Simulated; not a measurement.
Method: DFT PBE, scalar-relativistic, plane waves, PAW. Cutoff 420 eV, Γ-centred meshes of about 0.25 Å⁻¹ or finer for metals and 0.3 Å⁻¹ for insulators (2π included), Gaussian smearing. Collinear spin where magnetic atoms keep a moment.

Relaxed structures of VHg2N2, with energies over the first row. Coordination counts N atoms around Hg and V (those within 1.25 times the shortest such distance or 1.15 times the sum of covalent radii; the shortest distance is added where it is long for a bond; a slash parts the counts of unlike sites).

```tsv
#	form	sites	V (Å³/atom)	coordination	ΔE (meV/atom)	moments
1	P-4m2	V 1a; Hg 1d, 1c; N 2g	17.5	V 4, Hg 4 from 3.2 Å	0	opposed moments up to 0.3 μB
2	I4/mmm	V 2a; Hg 4e; N 4e	15.8	V 2, Hg 1	174	ferromagnetic moments up to 0.8 μB
```

A further structure, relaxed alike (no moments):

```yaml
crystal:
  lattice:
    - [3.68515, 0.00000, 0.00000]
    - [0.00000, 3.68515, 0.00000]
    - [0.00000, 0.00000, 6.67270]
  atoms:
    - { symbol: V, position: [0.00000, 0.00000, 0.70652] }
    - { symbol: Hg, position: [0.00000, 0.00000, 0.29280] }
    - { symbol: Hg, position: [0.50000, 0.50000, 0.03211] }
    - { symbol: N, position: [0.50000, 0.00000, 0.67368] }
    - { symbol: N, position: [0.00000, 0.50000, 0.67368] }
```

Question: Place it among the others.

Answer: It is the lowest, 91 meV/atom below row 1, with space group P4mm (No. 99) and 18.1 Å³/atom. Counting N atoms around Hg and V, this cell has V 4, Hg 4 from 3.0 Å/4 from 3.1 Å and row 1 has V 4, Hg 4 from 3.2 Å. V has 4 N at 1.86 Å, 1 Hg at 2.76 Å and 4 Hg at 3.39 Å; Hg on its first site is surrounded by 1 V at 2.76 Å, 4 Hg at 3.13 Å and 4 N at 3.14 Å; Hg on its second site has 4 N at 3.02 Å, 4 Hg at 3.13 Å, 4 V at 3.39 Å and 4 Hg at 3.69 Å; N is surrounded by 2 V at 1.86 Å, 4 N at 2.61 Å and 4 Hg at 3.02–3.14 Å.

Even the lowest cell shown lies +0.41 eV/atom against the elements' standard structures at this level. These runs have no spin–orbit coupling, which can matter for Hg. The magnetic state reached may not be the lowest. Trial moments fell under 0.15 μB along the way in P4mm; another start might hold them. With atoms moved at random, the further cell (by 0.46 eV/atom) fell into a lower structure. Row 1 and row 2 had no clear such test and can be saddle points. Some types were kept out of the candidates beforehand, so the set may lack a known form.

Wall time of the runs, where recorded: PBE cell relaxation (4 runs, 5 atoms), 1.9 to 11 min each on one thread; PBE phonon run, 6.1 min on 3 threads. They ran on Intel Xeon at 2.7 GHz. Launch command of the longest: `dft run input.yaml --threads 1 --pin off --max-ram 2560MiB --backend cpu --events-out ev --progress --plain --runs-dir out`. Each time covers all that its run computed. The hosts were shared, and the program was a development build.
